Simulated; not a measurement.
All numbers below come from DFT PBE, scalar-relativistic, plane waves, PAW. All cells share a 420 eV cutoff and Γ-centred k meshes spaced at most about 0.3 Å⁻¹ (about 0.25 or finer for metals, 2π included). No spin polarisation.

Temperature and zero-point effects are left out.

Two relaxed structures of Be2Si:

A.

```
CELL_PARAMETERS angstrom
0.00000 2.64188 2.64188
2.64188 0.00000 2.64188
2.64188 2.64188 0.00000
ATOMIC_POSITIONS crystal
Be 0.75000 0.75000 0.75000
Be 0.25000 0.25000 0.25000
Si 0.00000 0.00000 0.00000
```

B.

```
CELL_PARAMETERS angstrom
2.38584 0.00000 0.00000
0.00000 2.38584 0.00000
0.00000 0.00000 6.77554
ATOMIC_POSITIONS crystal
Be 0.50000 0.50000 0.15664
Be 0.50000 0.50000 0.84336
Si 0.50000 0.50000 0.50000
```

Question: Which form is favoured at zero pressure, and by what margin per atom?

Answer: A is lower, by 0.60 eV/atom. A has the anti-fluorite type, space group Fm-3m (No. 225), 12.3 Å³/atom and no gap on its mesh; B has space group P4/mmm (No. 123), 12.9 Å³/atom and no gap. Counting Si atoms around Be (those within 1.25 times the shortest such distance or 1.15 times the sum of covalent radii), A has Be 4 and B has Be 1. B holds Si–Si nets (shortest 2.39 Å); in A the shortest Si–Si distance is 3.74 Å. The denser one is the lower, and pressure would at first widen the difference. Even the lower one lies +0.24 eV/atom against the reference forms of the elements (uncorrected), so neither is stable at this level. In A, Be is surrounded by 4 Si at 2.29 Å and 6 Be at 2.64 Å; around Si lie 8 Be at 2.29 Å. In B, Be has 1 Be at 2.12 Å, 1 Si at 2.33 Å and 4 Be at 2.39 Å; Si has 2 Be at 2.33 Å and 4 Si at 2.39 Å. Origin: A, invented, matching a Materials Project cell; B, invented. The lowest form computed is the arrangement of A in a distorted form (C2/m), 6 meV/atom below it.

The zero gap of Fm-3m may come from the functional, which often closes small gaps. Cells relaxed within their symmetry can be saddle points. Some types were kept out of the candidates beforehand, so the set may lack a known form.
